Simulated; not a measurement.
**What DFT gives for YH3O3**

```
O H Y
1.0
     6.35177    0.00000    0.00000
    -3.17589    5.50080    0.00000
     0.00000    0.00000    3.59538
O H Y
6 6 2
Direct
  0.39580 0.31160 0.25000
  0.08420 0.39580 0.75000
  0.68840 0.08420 0.25000
  0.60420 0.68840 0.75000
  0.91580 0.60420 0.25000
  0.31160 0.91580 0.75000
  0.25846 0.14366 0.25000
  0.11480 0.25846 0.75000
  0.85634 0.11480 0.25000
  0.74154 0.85634 0.75000
  0.88520 0.74154 0.25000
  0.14366 0.88520 0.75000
  0.33333 0.66667 0.25000
  0.66667 0.33333 0.75000
```

Method: PBE, no spin polarisation; PAW, plane waves to 420 eV, 5×5×7 Γ-centred mesh, fermi-dirac occupations (width 0.1 eV), atoms fixed.

- Electronic structure: The gap is 3.15 eV, direct at the points sampled.
- Band edges: Within 0.7 eV of the edges, the states project mainly on O p (96 %) below the gap and on H s (44 %), O p (24 %) and O s (13 %) above it.
- Charges: Bader charges in e: Y +2.26, H +0.51, O -1.26. In the mean Y gives up most and O takes most.
- Formation energy: -1.93 eV an atom against the elements' usual phases (free molecules for gases, crystals otherwise, with no correction for O₂ or N₂), so it is bound against them; other compounds may still compete. Relaxing would lower it.
- Stress: The pressure is -3.1 GPa (compression positive), so with the atoms held at these fractions the cell would first shrink. The principal stresses -4.0, -4.0, -1.4 GPa differ, so its shape would change too.

Origin: a database entry at a rescaled volume.

The run behind this (14 atoms in its input) took 4 min of wall time on one thread (processor not recorded). The program was a development build.
